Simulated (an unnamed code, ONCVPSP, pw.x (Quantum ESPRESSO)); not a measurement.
# Mo: does the ONCV potential hold in the solid?

ONCVPSP 4.0.1.1 (patched build) input, shortened (lines: element, Z, core and valence counts, functional; n l f; lmax; l rc ep ncon nbas qcut; lloc lpopt rc5 dvloc0; l nproj debl; icmod fcfact rcfact), PBE, scalar-relativistic:

```
  Mo 42.00    6    4        4      upf
    1    0    2.00
    2    0    2.00
    2    1    6.00
    3    0    2.00
    3    1    6.00
    3    2   10.00
    4    0    2.00
    4    1    6.00
    4    2    5.00
    5    0    1.00
    2
    0    1.90    0.00    4    8    7.20
    1    1.50    0.00    4    9   10.70
    2    2.70    0.00    3    8    6.40
    4    5    1.50    3.00
    0    2    2.40
    1    2    3.60
    2    2    3.70
    1    0.55    0.00
```

Atomic tests: cutoffs needed: 32 Ha and 39 Ha (the cutoffs (Ha) at which the residual kinetic energy of the hardest occupied pseudo-wave falls to 1 and 0.1 mHa per electron); ghost test: no bound ghost flagged; no localised positive-energy state flagged; largest excitation error: +63 meV (all-electron minus pseudo) for 4s2 4p6 4d3 5s0, out of 4 test configurations.

Crystal test: bcc Mo in pw.x 7.5, no spin, 15³ k-points, Fermi–Dirac smearing 0.01 Ry, cutoffs 95/380 Ry. The lattice is a test structure that the element need not adopt, and mesh and smearing are coarse.

pw.x input:

```
&control
  calculation='scf', prefix='x', pseudo_dir='./', outdir='./tmp', tstress=.true., disk_io='low'
/
&system
  ibrav=0, nat=1, ntyp=1, ecutwfc=95, ecutrho=380, nbnd=15,
  occupations='smearing', smearing='fd', degauss=0.01
/
&electrons
  conv_thr=1e-09, mixing_beta=0.4, electron_maxstep=70
/
ATOMIC_SPECIES
Mo 1.0 Mo.UPF
CELL_PARAMETERS angstrom
  -1.58082582 1.58082582 1.58082582
  1.58082582 -1.58082582 1.58082582
  1.58082582 1.58082582 -1.58082582
ATOMIC_POSITIONS crystal
Mo 0.0000 0.0000 0.0000
K_POINTS automatic
15 15 15 0 0 0
```

```bash
pw.x < Mo.scf.in > Mo.scf.out
```

Question: How does the run end?

Answer: It converges; the pressure is 2.18 GPa against -0.00 GPa from all-electron LAPW. The largest radius (2.70 bohr) exceeds half the bond length (2.59 bohr), so the spheres overlap, which is one possible source of error among others. The log shows:

```
     number of Kohn-Sham states=           15
     kinetic-energy cutoff     =      95.0000  Ry
     charge density cutoff     =     380.0000  Ry
     scf convergence threshold =      1.0E-09
     Exchange-correlation= PBE
     number of k points=   120  Fermi-Dirac smearing, width (Ry)=  0.0100
     iteration #  1     ecut=    95.00 Ry     beta= 0.40
     total energy              =    -164.22219897 Ry
     estimated scf accuracy    <       0.11512693 Ry
     iteration #  2     ecut=    95.00 Ry     beta= 0.40
     total energy              =    -164.22600158 Ry
     estimated scf accuracy    <       0.01417490 Ry
     iteration #  3     ecut=    95.00 Ry     beta= 0.40
     total energy              =    -164.22764924 Ry
     estimated scf accuracy    <       0.00094863 Ry
     iteration #  4     ecut=    95.00 Ry     beta= 0.40
     total energy              =    -164.22769350 Ry
     estimated scf accuracy    <       0.00002883 Ry
     iteration #  5     ecut=    95.00 Ry     beta= 0.40
     total energy              =    -164.22769810 Ry
     estimated scf accuracy    <       0.00000120 Ry
     iteration #  6     ecut=    95.00 Ry     beta= 0.40
     total energy              =    -164.22769831 Ry
     estimated scf accuracy    <       0.00000002 Ry
     iteration #  7     ecut=    95.00 Ry     beta= 0.40
     total energy              =    -164.22769831 Ry
     estimated scf accuracy    <          7.9E-09 Ry
     iteration #  8     ecut=    95.00 Ry     beta= 0.40
     the Fermi energy is    21.2576 ev
!    total energy              =    -164.22769831 Ry
     estimated scf accuracy    <          1.5E-10 Ry
     smearing contrib. (-TS)   =      -0.00299378 Ry
     The total energy is F=E-TS. E is the sum of the following terms:
     one-electron contribution =     -16.52831606 Ry
     hartree contribution      =      17.46087968 Ry
     xc contribution           =     -45.77135007 Ry
     ewald contribution        =    -119.38591808 Ry
     convergence has been achieved in   8 iterations
          total   stress  (Ry/bohr**3)                   (kbar)     P=       21.84
```

Cost: one of the runs behind this, made with ONCVPSP, took 6.5 s of wall time on one thread of Arm Neoverse N1. Command: `oncvpsp.x < Mo.dat > Mo.out`. The machine was shared with other jobs.
